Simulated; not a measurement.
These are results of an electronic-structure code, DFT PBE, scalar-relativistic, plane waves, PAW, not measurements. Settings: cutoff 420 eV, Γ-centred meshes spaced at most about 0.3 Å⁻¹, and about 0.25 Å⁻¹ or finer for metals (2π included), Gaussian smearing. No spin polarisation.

All energies are static (0 K, no zero-point motion).

Question: Which of these relaxed structures of Y3F is the lowest in energy?
1.

Space group P6/mmm (No. 191). a = 6.267 Å, b = 6.267 Å, c = 3.362 Å, α = 90.00°, β = 90.00°, γ = 120.00°
| atom | site | symmetry | x | y | z |
| --- | --- | --- | --- | --- | --- |
| Y | 3f | mmm | 0.5000 | 0.0000 | 0.0000 |
| F | 1a | 6/mmm | 0.0000 | 0.0000 | 0.0000 |

2.

Space group Fm-3m (No. 225). a = 7.673 Å, b = 7.673 Å, c = 7.673 Å, α = 90.00°, β = 90.00°, γ = 90.00°
| atom | site | symmetry | x | y | z |
| --- | --- | --- | --- | --- | --- |
| Y | 4b | m-3m | 0.5000 | 0.0000 | 0.0000 |
| Y | 8c | -43m | 0.2500 | 0.7500 | 0.7500 |
| F | 4a | m-3m | 0.0000 | 0.0000 | 0.0000 |

3.

Space group P4/mmm (No. 123). a = 5.614 Å, b = 5.614 Å, c = 3.480 Å, α = 90.00°, β = 90.00°, γ = 90.00°
| atom | site | symmetry | x | y | z |
| --- | --- | --- | --- | --- | --- |
| Y | 2e | mmm. | 0.0000 | 0.5000 | 0.5000 |
| Y | 1c | 4/mmm | 0.5000 | 0.5000 | 0.0000 |
| F | 1a | 4/mmm | 0.0000 | 0.0000 | 0.0000 |

4.

Space group Pm-3m (No. 221). a = 4.818 Å, b = 4.818 Å, c = 4.818 Å, α = 90.00°, β = 90.00°, γ = 90.00°
```
atom  site  symmetry       x       y       z
   Y    3c    4/mm.m  0.0000  0.5000  0.5000
   F    1a      m-3m  0.0000  0.0000  0.0000
```

Answer: 3. The next of these, cell 4, lies 263 meV/atom higher. Forms: cell 3 P4/mmm; cell 4 Pm-3m; cell 1 P6/mmm; cell 2 BiF3 (D0_3) type, Fm-3m. Counting Y atoms around F (those within 1.25 times the shortest such distance or 1.15 times the sum of covalent radii; a plus sign parts nearer from farther groups; the shortest distance is added where it is long for a bond): cell 3 has F 8+4 from 3.3 Å; cell 4 has F 12 from 3.4 Å; cell 1 has F 6 from 3.1 Å; cell 2 has F 8+6 from 3.3 Å. All come from invented guesses.

Cells relaxed within their symmetry can be saddle points. Some candidate types were left out of the draw beforehand, so a known form may be missing.
